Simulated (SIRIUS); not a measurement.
# RuN under changes of volume

One of the cells (11.693 Å³/atom); the others are scaled copies at fixed shape and fractional positions:

```
Ru N
1.0
     0.00000    2.26977    2.26977
     2.26977    0.00000    2.26977
     2.26977    2.26977    0.00000
Ru N
1 1
Direct
  0.50000 0.50000 0.50000
  0.00000 0.00000 0.00000
```

The cell comes from a database or a generator and needn't be the stable form of this composition.

```yaml
Program: SIRIUS 7.10.0
Functional: PBE
Potentials_or_basis: PseudoDojo 0.4.1 PBE standard (scalar relativistic)
Cutoff: 1152 eV
Density_cutoff: 4606 eV
k_mesh: 10 × 10 × 10
Occupations: fermi-dirac, width 0.05 eV
Spin: no spin polarisation
```

| volume (Å³/atom) | energy over the lowest point (meV/atom) | pressure (GPa) |
| --- | --- | --- |
| 10.776 | 0.00 | -19.2 |
| 11.006 | 30.70 | -23.3 |
| 11.235 | ? | ? |
| 11.693 | 152.88 | -32.7 |
| 11.923 | 201.53 | -35.0 |
| 12.152 | 253.26 | -37.0 |

Task: What does the run at 11.235 Å³/atom give?

Result: Energy over the lowest point 66.87 meV/atom; pressure -26.9 GPa.

Worked out: A Birch-Murnaghan fit of order 3 (a polynomial in V^(-2/3)) to the other rows has no minimum within the range. It gives 66.86 meV/atom at 11.235 Å³/atom, against the run's 66.87, and -dE/dV = -27.0 GPa, against -26.9.

Energies are extrapolated to zero smearing.

Cost: 6 timed runs behind this (PBE single point; inputs of 2 atoms) needed 43 to 46 s of wall time each (median 44 s), on one thread of Arm Neoverse V1. The hosts were shared with other jobs.
